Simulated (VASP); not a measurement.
# Ag (an interface model) in VASP: notebook

The runs below take Ag (an interface model) through relaxation of cell and atoms, single point, with PBE.

Everything below comes from runs of VASP 6.6.1. Logs are shortened: lines on timing, memory, paths and dates and some standing lists are left out, and cuts for length are marked.

## Step 1: The crystal as given

The cell holds a interface, 5 atoms: a = 2.931 Å, b = 2.931 Å, c = 11.965 Å, α = 90.00°, β = 90.00°, γ = 120.00°.

The cell was built by a generator and needn't be a form met in nature.

## Step 2: Relaxation of cell and atoms, PBE

Input file INCAR:

```
PREC = Accurate
ENCUT = 520
EDIFF = 1E-6
ISMEAR = 1
SIGMA = 0.1
LREAL = False
LASPH = True
NELM = 120
ALGO = Normal
ISIF = 3
LWAVE = False
LCHARG = False
GGA = PE
IBRION = 2
NSW = 90
EDIFFG = -0.01
LATTICE_CONSTRAINTS = .FALSE. .FALSE. .TRUE.
KPAR = 2
```

Input file KPOINTS:

```
Automatic mesh
0
Gamma
  18 18 7
```

Input file POSCAR:

```
Ag
1.0
    2.9307737300      0.0000000000      0.0000000000
   -1.4653869200      2.5381245400      0.0000000000
    0.0000000000      0.0000000000     11.9648312600
Ag
5
Direct
    0.0000000000      0.0000000000      0.0000000000
    0.3333330000      0.6666670000      0.2000000300
    0.6666670000      0.3333330000      0.4000000700
    0.0000000000      0.0000000000      0.6000001000
    0.3333330000      0.6666670000      0.8000001400
```

Potentials or basis: VASP PAW PBE potentials, release 64 (Ag).

Started as:

```bash
> cat potpaw_PBE.64/Ag/POTCAR > POTCAR
> mpirun -np 2 vasp_std > vasp.out
```

OUTCAR:

```text
PREC = Accurate
   ENCUT = 520
   EDIFF = 1E-6
   ISMEAR = 1
   LREAL = False
   LASPH = True
   NELM = 120
   ISIF = 3
   GGA = PE
   IBRION = 2
   NSW = 90
   EDIFFG = -0.01

 ion  position               nearest neighbor table
   1  0.000  0.000  0.000-   5 2.93   5 2.93   5 2.93   2 2.93   2 2.93   2 2.93
   2  0.333  0.667  0.200-   1 2.93   3 2.93   3 2.93   1 2.93   1 2.93   3 2.93
   3  0.667  0.333  0.400-   4 2.93   2 2.93   2 2.93   4 2.93   4 2.93   2 2.93
   4  0.000  0.000  0.600-   3 2.93   5 2.93   3 2.93   3 2.93   5 2.93   5 2.93
   5  0.333  0.667  0.800-   1 2.93   1 2.93   1 2.93   4 2.93   4 2.93   4 2.93

  LATTYP: Found a hexagonal cell.
 ALAT       =     2.9307737300
 C/A-ratio  =     4.0824820891

  Lattice vectors:

 A1 = (   2.9307737300,   0.0000000000,   0.0000000000)
 A2 = (  -1.4653869200,   2.5381245400,   0.0000000000)
 A3 = (   0.0000000000,   0.0000000000,  11.9648312600)

Analysis of symmetry for initial positions (statically):
=====================================================================
 Subroutine PRICEL returns:
 Original cell was already a primitive cell.

 Routine SETGRP: Setting up the symmetry group for a
 hexagonal supercell.

 Subroutine GETGRP returns: Found 12 space group operations
 (whereof  6 operations were pure point group operations)
 out of a pool of 24 trial point group operations.

The static configuration has the point symmetry C_3v.
 The point group associated with its full space group is D_3d.

Analysis of symmetry for dynamics (positions and initial velocities):
=====================================================================
 Subroutine PRICEL returns:
 Original cell was already a primitive cell.

 Routine SETGRP: Setting up the symmetry group for a
 hexagonal supercell.

 Subroutine GETGRP returns: Found 12 space group operations
 (whereof  6 operations were pure point group operations)
 out of a pool of 24 trial point group operations.

The dynamic configuration has the point symmetry C_3v.
 The point group associated with its full space group is D_3d.

 Subroutine INISYM returns: Found 12 space group operations
 (whereof  6 operations are pure point group operations),
 and found     1 'primitive' translations

[... 103 lines left out ...]
   NSW    =     90    number of steps for IOM
   IBRION =      2    ionic relax: 0-MD 1-quasi-New 2-CG
   NFREE  =      1    steps in history (QN), initial steepest desc. (CG)
   ISIF   =      3    stress and relaxation
   ISYM   =      2    0-nonsym 1-usesym 2-fastsym
   POTIM  = 0.5000    time-step for ionic-motion
   TEBEG  =    0.0;   TEEND  =   0.0 temperature during run
   PSTRESS=    0.0 pullay stress
   NELECT =      55.0000    total number of electrons
   NUPDOWN=      -1.0000    fix difference up-down
   EMIN   =  10.00;   EMAX   =-10.00  energy-range for DOS
   EFERMI =   0.00;   METHOD = LEGACY
   ISMEAR =     1;   SIGMA  =   0.10  broadening in eV -4-tet -1-fermi 0-gaus
   EFERMI_NEDOS =   21; number of points for ismear=-14 and -15
   IALGO  =     38    algorithm
   IMIX   =      4    mixing-type and parameters
     AMIX     =   0.40;   BMIX     =  1.00
     AMIX_MAG =   1.60;   BMIX_MAG =  1.00
  volume/ion in A,a.u.               =      17.80       120.12
  Fermi-wavevector in a.u.,A,eV,Ry     =   1.394425  2.635081 26.455451  1.944421
  Thomas-Fermi vector in A             =   2.517975
   LORBIT       =      0    0 simple, 1 ext, 2 COOP (PROOUT), +10 PAW based schemes
   GGA     = PE    functional components
   LHFCALC =     F    Hartree Fock is set to
   AEXX    =    0.0000 exact exchange contribution
   IVDW    =     0    specifies the selected vdW correction
   LEPSILON=     F    determine dielectric tensor
   LRPA    =     F    only Hartree local field effects (RPA)
 conjugate gradient relaxation of ions
 non-spin polarized calculation
 Methfessel and Paxton  Order N= 1 SIGMA  =   0.10
  energy-cutoff  :      520.00
  volume of cell :       89.00
 maximum number of plane-waves:      2457
 NGX is ok and might be reduce to    24
   NGX = 11   NGY = 11   NGZ = 45

--------------------------------------- Ionic step        1  -------------------------------------------

 number of electron      55.0000014 magnetization

 Free energy of the ion-electron system (eV)
  ---------------------------------------------------
  ext. energy  EPLUGINS =         0.00000000
  ---------------------------------------------------
  free energy    TOTEN  =       -13.58206425 eV

  energy without entropy =      -13.58115138  energy(sigma->0) =      -13.58175996

------------------------ aborting loop because EDIFF is reached ----------------------------------------

  FORCE on cell =-STRESS in cart. coord.  units (eV):
  Direction    XX          YY          ZZ          XY          YZ          ZX
  --------------------------------------------------------------------------------------
  -------------------------------------------------------------------------------------
  Total        0.0890400      0.0890400      0.0369096     -0.0000000      0.0000000     -0.0000000
  in kB        1.6028537      1.6028537      0.6644280     -0.0000000      0.0000000     -0.0000000
  external PRESSURE =       1.2900451 kB  Pullay stress =       0.0000000 kB
[... 65 lines left out ...]
--------------------------------------- Ionic step        3  -------------------------------------------

 number of electron      55.0000012 magnetization

 Free energy of the ion-electron system (eV)
  ---------------------------------------------------
  ext. energy  EPLUGINS =         0.00000000
  ---------------------------------------------------
  free energy    TOTEN  =       -13.58217995 eV

  energy without entropy =      -13.58137526  energy(sigma->0) =      -13.58191172

 E-fermi :   7.8358     XC(G=0): -11.9478

 val. band max:        7.8337803907   @ k =   0.2222   0.2222   0.2857
 cond. band min:       7.8370922601   @ k =  -0.0556   0.3333   0.2857
 fundamental gap:      0.0033118694
 Fermi energy:         7.8358119965

 k-point     1 :       0.0000    0.0000    0.0000
  band No.  band energies     occupation
      1       0.3824      2.00000
      2       1.4081      2.00000
      3       1.4110      2.00000
      4       1.7569      2.00000
      5       1.7579      2.00000
      6       3.1434      2.00000
[... 853 lines left out ...]
     32      12.6110      0.00000
     33      13.1632      0.00000

 [... further k-points ...]
[... 5 lines left out ...]
  --------------------------------------------------------------------------------------
  -------------------------------------------------------------------------------------
  Total        0.0470015      0.0470015     -0.0481801     -0.0000000      0.0000000      0.0000000
  in kB        0.8451617      0.8451617     -0.8663546     -0.0000000      0.0000000      0.0000000
  external PRESSURE =       0.2746562 kB  Pullay stress =       0.0000000 kB
[... 20 lines left out ...]
  FREE ENERGIE OF THE ION-ELECTRON SYSTEM (eV)
  ---------------------------------------------------
  free  energy   TOTEN  =       -13.5821799520 eV

  energy  without entropy=      -13.5813752597  energy(sigma->0) =      -13.58191172

 reached required accuracy - stopping structural energy minimisation
```

CONTCAR:

```text
Ag
   1.00000000000000
     2.9307737299999999    0.0000000000000000    0.0000000000000000
    -1.4653869200000000    2.5381245400000001    0.0000000000000000
     0.0000000000000000    0.0000000000000000   11.9780844744761374
  Ag
     5
Direct
     0.0000000000000000    0.0000000000000000    0.0002233345567114
     0.3333330000000032    0.6666669999999968    0.2002214133480595
     0.6666669999999968    0.3333330000000032    0.4000000699999973
     0.0000000000000000    0.0000000000000000    0.5997787166519414
     0.3333330000000032    0.6666669999999968    0.7997768054432902

  0.00000000E+00  0.00000000E+00  0.00000000E+00
  0.00000000E+00  0.00000000E+00  0.00000000E+00
  0.00000000E+00  0.00000000E+00  0.00000000E+00
  0.00000000E+00  0.00000000E+00  0.00000000E+00
  0.00000000E+00  0.00000000E+00  0.00000000E+00
```

It took 4.1 min on 2 MPI ranks of Intel Xeon 6975P-C (Granite Rapids), shared host; peak memory 0.57 GiB.

Results:

- Free energy: -13.5822 eV
- Relaxed volume: 17.82 Å³/atom
- Relaxed cell: a = 2.931 Å, b = 2.931 Å, c = 11.978 Å, α = 90.00°, β = 90.00°, γ = 120.00°
- Space group after relaxing (to 0.05 Å): P-3m1 (No. 164)
- Energy gained by relaxing: 0.0 meV/atom
- Ionic steps: 3
- Pressure after relaxing: 0.0 GPa
- Largest force after relaxing: 0.010 eV/Å
- Band gap on the k mesh: none (metal or under the smearing width)

Forces in eV/Å, atoms in the order of the input:
```
Ag   0.000  0.000  0.004
Ag   0.000  0.000  0.010
Ag   0.000  0.000  0.000
Ag   0.000  0.000 -0.010
Ag   0.000  0.000 -0.004
```

Stress tensor (GPa, compression positive):
```
 0.08  0.00  0.00
 0.00  0.08  0.00
 0.00  0.00 -0.09
```

The path:
```
step  energy change (eV)  largest force (eV/Å)  pressure (GPa)  volume (Å³)
   1              0.0000                0.0178            0.13        89.00
   2             -0.0001                0.0148            0.09        89.03
   3             -0.0001                0.0096            0.03        89.10
```

Final structure:
```
Ag
1.0
     2.93077    0.00000    0.00000
    -1.46539    2.53812    0.00000
     0.00000    0.00000   11.97808
Ag
5
Direct
  0.00000 0.00000 0.00022
  0.33333 0.66667 0.20022
  0.66667 0.33333 0.40000
  0.00000 0.00000 0.59978
  0.33333 0.66667 0.79978
```

Levels at points of the mesh, in eV from the Fermi level:
```
           k point  band 26  band 27  band 28  band 29  band 30  band 31
(0.00, 0.00, 0.00)    -3.15    -3.06    -3.06    -1.82    -1.82     5.37
(0.50, 0.00, 0.00)     0.01     0.25     1.12     1.13     1.53     3.60
```

## Step 3: Single point, PBE

Input file INCAR:

```
SYSTEM = Ag
  PREC = Accurate
  ENCUT = 520
  EDIFF = 1E-6
  ISMEAR = 1
  SIGMA = 0.1
  LREAL = .FALSE.
  LASPH = .TRUE.
  NELM = 60
  ALGO = Normal
  ISIF = 2
  LWAVE = .FALSE.
  LCHARG = .FALSE.
  GGA = PE
  KPAR = 2
```

Input file KPOINTS:

```
regular mesh
0
G
  18 18 7
  0 0 0
```

Input file POSCAR:

```
Ag                                      
1.0
    2.9307737300      0.0000000000      0.0000000000
   -1.4653869200      2.5381245400      0.0000000000
    0.0000000000      0.0000000000     11.9780844745
  Ag            
     5
Direct
     0.0000000000000000    0.0000000000000000    0.0002233345567114
     0.3333330000000032    0.6666669999999968    0.2002214133480595
     0.6666669999999968    0.3333330000000032    0.4000000699999973
     0.0000000000000000    0.0000000000000000    0.5997787166519414
     0.3333330000000032    0.6666669999999968    0.7997768054432902
```

Potentials or basis: VASP PAW PBE potentials, release 64 (Ag).

Started as:

```bash
> cat potpaw_PBE.64/Ag/POTCAR > POTCAR
> mpirun -np 2 vasp_std > vasp.out
```

Run time: 2.1 min. Hardware: 2 MPI ranks of Intel Xeon 6975P-C (Granite Rapids), shared host; peak memory 0.55 GiB.

The run converged. Its results:

* Free energy: -13.5822 eV
* Pressure: 0.0 GPa
* Largest force: 0.010 eV/Å
* Band gap on the k mesh: none (metal or under the smearing width)

Forces on the atoms (eV/Å):
```
Ag   0.000  0.000  0.004
Ag   0.000  0.000  0.010
Ag   0.000  0.000  0.000
Ag   0.000  0.000 -0.010
Ag   0.000  0.000 -0.004
```

Stress tensor (GPa, compression positive):
```
 0.09  0.00  0.00
 0.00  0.09  0.00
 0.00  0.00 -0.09
```

Levels at points of the mesh, in eV from the Fermi level:
```csv
k point,band 25,band 26,band 27,band 28,band 29,band 30,band 31,band 32
"(0.00, 0.00, 0.00)",-3.15,-3.15,-3.06,-3.06,-1.82,-1.82,5.37,5.40
"(0.50, 0.00, 0.00)",-2.80,0.01,0.25,1.12,1.13,1.53,3.60,5.23
```
